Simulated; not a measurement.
Level of theory: DFT PBE, scalar-relativistic, plane waves, PAW. Settings: cutoff 420 eV, Γ-centred meshes spaced at most about 0.3 Å⁻¹, and about 0.25 Å⁻¹ or finer for metals (2π included), Gaussian smearing. No spin polarisation.

All energies are static (0 K, no zero-point motion).

Two relaxed structures of TePtSe3:

A.

```yaml
crystal:
  lattice:
    - [3.05378, 1.76310, 3.82280]
    - [-3.05378, 1.76310, 3.82280]
    - [0.00000, -3.52620, 3.82280]
  atoms:
    - { symbol: Te, position: [0.50000, 0.50000, 0.50000] }
    - { symbol: Pt, position: [0.00000, 0.00000, 0.00000] }
    - { symbol: Se, position: [0.00000, 0.00000, 0.50000] }
    - { symbol: Se, position: [0.50000, 0.00000, 0.00000] }
    - { symbol: Se, position: [0.00000, 0.50000, 0.00000] }
```

B.

```yaml
crystal:
  lattice:
    - [3.27059, 1.88827, 3.39930]
    - [-3.27059, 1.88827, 3.39930]
    - [0.00000, -3.77655, 3.39930]
  atoms:
    - { symbol: Te, position: [0.50000, 0.50000, 0.50000] }
    - { symbol: Pt, position: [0.00000, 0.00000, 0.00000] }
    - { symbol: Se, position: [0.08410, 0.50000, 0.91590] }
    - { symbol: Se, position: [0.91590, 0.08410, 0.50000] }
    - { symbol: Se, position: [0.50000, 0.91590, 0.08410] }
```

Question: Which is lower in energy, and by how much?

Answer: B is lower, by 146 meV/atom. A has space group R-3m (No. 166), 24.7 Å³/atom and no gap on its mesh; B has space group R32 (No. 155), 25.2 Å³/atom and no gap. Counting Se atoms around Pt and Te (those within 1.25 times the shortest such distance or 1.15 times the sum of covalent radii; the shortest distance is added where it is long for a bond), A has Te 6 from 3.1 Å, Pt 6 and B has Te 3, Pt 6. Even the lower one lies +0.21 eV/atom against the reference forms of the elements (uncorrected), so neither is stable at this level. Both come from invented guesses. The lowest form computed isn't among them: it has space group P4mm (No. 99), 32.4 Å³/atom and lies 8 meV/atom below the best shown.

These runs have no spin–orbit coupling, which can matter for Pt and Te. Cells relaxed within their symmetry can be saddle points. Some types were kept out of the candidates beforehand, so the set may lack a known form.
